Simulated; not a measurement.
BaSrO2, ordered on the rocksalt lattice (R-3m) with 4 atoms a cell, relaxed with r2SCAN, was run under altered settings. All numbers are computed, without spin polarisation but where a row says otherwise.

```
CELL_PARAMETERS angstrom
1.88792 1.08999 6.20667
-1.88792 1.08999 6.20667
0.00000 -2.17998 6.20667
ATOMIC_POSITIONS crystal
Sr 0.00000 0.00000 0.00000
Ba 0.50000 0.50000 0.50000
O 0.25518 0.25518 0.25518
O 0.74482 0.74482 0.74482
```

The base run's other keys:
```yaml
kpoints:
  mp_grid: { grid: [4, 4, 4] }
hamiltonian:
  xc: hse06
scf:
  occupations: { method: fixed }
  n_extra_bands: 5
```

It takes 13 iterations with 1491 plane waves at 420 eV and 13 k points, and leaves a mean stress of -0.42 GPa. The gap over this mesh is 3.999 eV. It ran on 4 threads of Arm Neoverse N1 (shared host).

Outcomes, with energy and stress as changes against the base:

| setting | outcome | ΔF (meV/atom) | Δ mean stress (GPa) | gap on the mesh (eV) | iterations | wall time |
| --- | --- | --- | --- | --- | --- | --- |
| PBE hybrid, exx coeff 0.75, omega 0.1 1/Å | converged | – | -3.7 | 8.072 | 23 | 33 s |
| PBE hybrid, exx coeff 0.3, omega 0.3 1/Å | converged | – | -0.3 | 3.987 | 13 | 27 s |
| kpoints.mp_grid.grid: [2, 2, 2] | converged | -4.2 | -0.5 | 3.992 | 14 | 7.2 s |

A dash marks a value that wasn't obtained or can't be compared. Stress is positive in compression. The base took 27 s.

- PBE hybrid, exx coeff 0.75, omega 0.1 1/Å. That is 75 % exact exchange, screened with ω = 0.1 1/Å, against HSE06's 25 % screened at 0.208 1/Å. The mean stress moves by -3.7 GPa and the gap on the mesh by +4.073 eV (to 8.072). Totals of different functionals aren't comparable. The program warns that on this mesh the truncation of the exchange isn't bounded, so part of the change can be an error of the mesh.
- PBE hybrid, exx coeff 0.3, omega 0.3 1/Å. That is 30 % exact exchange, screened with ω = 0.3 1/Å, against HSE06's 25 % screened at 0.208 1/Å. The mean stress moves by -0.3 GPa and the gap on the mesh by -0.012 eV (to 3.987). Totals of different functionals aren't comparable.
- kpoints.mp_grid.grid: [2, 2, 2]. The free energy moves by -4.2 meV an atom, the mean stress by -0.5 GPa and the gap on the mesh by -0.007 eV (to 3.992). The mesh is too coarse.

Spin-orbit coupling is left out.

The program warns that its thresholds are loose for a hybrid's stress.

The meshes of the hybrids are coarse, so their gaps aren't converged to the digits shown.
